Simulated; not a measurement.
**Two states of CoCl$_{2}$**

```
Co Cl
1.0
     5.87149    0.00000    0.00000
     0.00000    5.87149    0.00000
     0.00000    0.00000    3.85963
Co Cl
2 4
Direct
  0.00000 0.00000 0.00000
  0.50000 0.50000 0.50000
  0.30400 0.30400 0.00000
  0.69600 0.69600 0.00000
  0.80400 0.19600 0.50000
  0.19600 0.80400 0.50000
```

Method: PBE, with U_eff = 2.69 eV on Co d (all-electron-ortho-atomic projectors); PAW, plane waves to 420 eV, 4×4×6 Γ-centred mesh, gaussian occupations (width 0.029 eV), atoms fixed.

State A: Co1 down, Co2 up (collinear spin). State B: Co1 up, Co2 up (collinear spin).

Problem. Which state is lower, and how do they differ?

Solution. State A is lower by 11.6 meV an atom at zero smearing.

| state | free energy (meV/atom) | largest moment in a small sphere (μB) | net moment (μB/cell) | gap on mesh (eV) | pressure (GPa) | largest force (eV/Å) |
| --- | --- | --- | --- | --- | --- | --- |
| A | 0.0 | 2.62 | 0.00 | 2.18 | -3.3 | 0.16 |
| B | 11.6 | 2.66 | 6.00 | 1.84 | -3.1 | 0.15 |

Origin: a known structure type with other elements, at an estimated volume, so it need not be a known compound. Caveats: gaps of Fe, Co and Ni magnets come out low on these datasets.

Timing: of two timed runs behind this (inputs of 6 atoms), the shorter took 66 s of wall time and the longer 3.2 min, on one thread (processor not recorded). The program was a development build.
